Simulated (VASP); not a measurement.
**CdTe: single point with PBE**

**The experiment to reproduce.**

From a printed reference work, data compilation, for a bulk crystal of CdTe at 0 K: band gap 1.607 eV.

CdTe:

```
Cd Te
1.0
     0.00000    3.28828    3.28828
     3.28828    0.00000    3.28828
     3.28828    3.28828    0.00000
Cd Te
1 1
Direct
  0.00000 0.00000 0.00000
  0.25000 0.25000 0.25000
```

- Program: VASP 6.6.1
- Task: single point
- Functional: PBE
- Potentials or basis: VASP PAW PBE potentials, release 64 (Cd, Te)
- Cutoff: 500 eV
- k mesh: 6 × 6 × 6
- Occupations: gaussian, width 0.01 eV
- Spin: no spin polarisation

The pressure is 0.8 GPa and the band gap on the k mesh is 0.64 eV.

Levels at points of the mesh, in eV from the valence-band top:
| k point | band 5 | band 6 | band 7 | band 8 | band 9 | band 10 | band 11 | band 12 | band 13 | band 14 |
| --- | --- | --- | --- | --- | --- | --- | --- | --- | --- | --- |
| (0.00, 0.00, 0.00) | -7.92 | -7.92 | 0.00 | 0.00 | 0.00 | 0.64 | 4.63 | 4.63 | 4.63 | 7.40 |
| (0.50, 0.00, 0.00) | -7.91 | -7.60 | -4.18 | -0.71 | -0.71 | 1.77 | 5.20 | 5.20 | 7.04 | 8.50 |
| (0.50, 0.50, 0.00) | -7.89 | -7.48 | -4.10 | -1.72 | -1.72 | 2.67 | 2.70 | 8.61 | 8.91 | 8.91 |

Run time: 16 s on 1 thread of Intel Xeon 8481C (shared host), peak memory 0.21 GiB.

Measured gap of CdTe: 1.607 eV (0 K; a printed reference work, data compilation). This calculation gives 0.64 eV (-0.97 eV). Spin-orbit coupling on Cd, Te is left out. The value is that of PBE, without temperature or zero-point motion. Semilocal functionals fall short of measured gaps as a rule.

Caveat: semilocal functionals underestimate gaps, and a narrow one can read as zero; spin-orbit coupling is left out, which moves the levels of the heavy elements.
